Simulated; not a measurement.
All numbers below come from DFT PBE, scalar-relativistic, plane waves, PAW. All cells share a 420 eV cutoff and Γ-centred k meshes spaced about 0.3 Å⁻¹ or finer (0.25 for metals, 2π included). No spin polarisation.

These relaxed cells of BeZn₂Se₃ all derive from the zinc-blende structure, more or less distorted, and differ in how Be and Zn are arranged on its sites.

Cell 1.

```
Be Zn Se
1.0
     3.38782   -5.89406    0.00000
     3.38782    5.89406    0.00000
    -2.21261    0.00000    6.39122
Be Zn Se
2 4 6
Cartesian
  3.3904 -4.9623 0.0142
  2.2841 4.9623 3.2098
  1.1823 -0.9976 6.3903
  1.1693 3.0040 6.3900
  2.2886 0.9976 3.1947
  2.2756 -3.0040 3.1944
  5.7030 -0.8460 0.9201
  2.1358 0.9949 0.7300
  2.3381 -3.1082 0.7347
  1.0295 -0.9949 3.9256
  4.5967 0.8460 4.1157
  1.2318 3.1082 3.9303
```

Cell 2.

```
Be Zn Se
1.0
     3.92474    0.00000    0.00000
    -1.96237    3.39893    0.00000
     0.00000    0.00000    9.65292
Be Zn Se
1 2 3
Direct
  0.00000 0.00000 0.00136
  0.33333 0.66667 0.32634
  0.66667 0.33333 0.67628
  0.00000 0.00000 0.23215
  0.66667 0.33333 0.93254
  0.33333 0.66667 0.58134
```

Cell 3.

```
Be Zn Se
1.0
    -1.95272    1.95272    8.40556
     1.95272   -1.95272    8.40556
     1.95272    1.95272   -8.40556
Be Zn Se
1 2 3
Direct
  0.00000 0.00000 0.00000
  0.33864 0.33864 0.00000
  0.66136 0.66136 0.00000
  0.75000 0.25000 0.50000
  0.42809 0.92809 0.50000
  0.07191 0.57191 0.50000
```

Q: Rank the orderings by energy per atom.

A: Cell 1 (Cc) is lowest; cell 3 (I-4m2) lies 14 meV/atom higher and cell 2 (P3m1) lies 27 meV/atom higher. Cell 1, 21.3 Å³/atom, gap 1.95 eV on its mesh: Be has 4 Se at 2.25–2.29 Å; around Zn on its first site lie 4 Se at 2.47–2.49 Å; around Zn on its second site lie 4 Se at 2.46–2.48 Å; Se on its first site is surrounded by 2 Be at 2.27–2.29 Å and 2 Zn at 2.48–2.49 Å; 2 more sites not described. Cell 3, 21.4 Å³/atom, gap 1.83 eV on its mesh: around Be lie 4 Se at 2.30 Å; Zn has 4 Se at 2.46 Å; around Se on a site of symmetry -4m2 lie 4 Zn at 2.46 Å; Se on a site of symmetry 2mm has 2 Be at 2.30 Å and 2 Zn at 2.46 Å. Cell 2, 21.5 Å³/atom, gap 1.75 eV on its mesh: Be is surrounded by 4 Se at 2.23–2.36 Å; Zn on its first site is surrounded by 4 Se at 2.44–2.46 Å; around Zn on its second site lie 4 Se at 2.44–2.47 Å; Se on its first site has 1 Be at 2.23 Å and 3 Zn at 2.44 Å; 2 more sites not described.

Kohn–Sham gaps at this level usually fall short of measured ones. With atoms moved at random, cell 1 came back. Cell 2 and cell 3 had no clear such test and can be saddle points. Other orderings may lie lower. Some types were kept out of the candidates beforehand, so the set may lack a known form.

Timing: 4 of the runs behind this (PBE cell relaxation; inputs of 6 to 12 atoms) took 55 s to 3.4 min of wall time each, on one thread of AMD EPYC 9R45 (Zen 5). Launch command: `dft run input.yaml --threads 1 --pin off --max-ram 2560MiB --backend cpu --events-out ev --progress --plain --runs-dir out`. The hosts were shared, so the times are rough. The program was a development build.
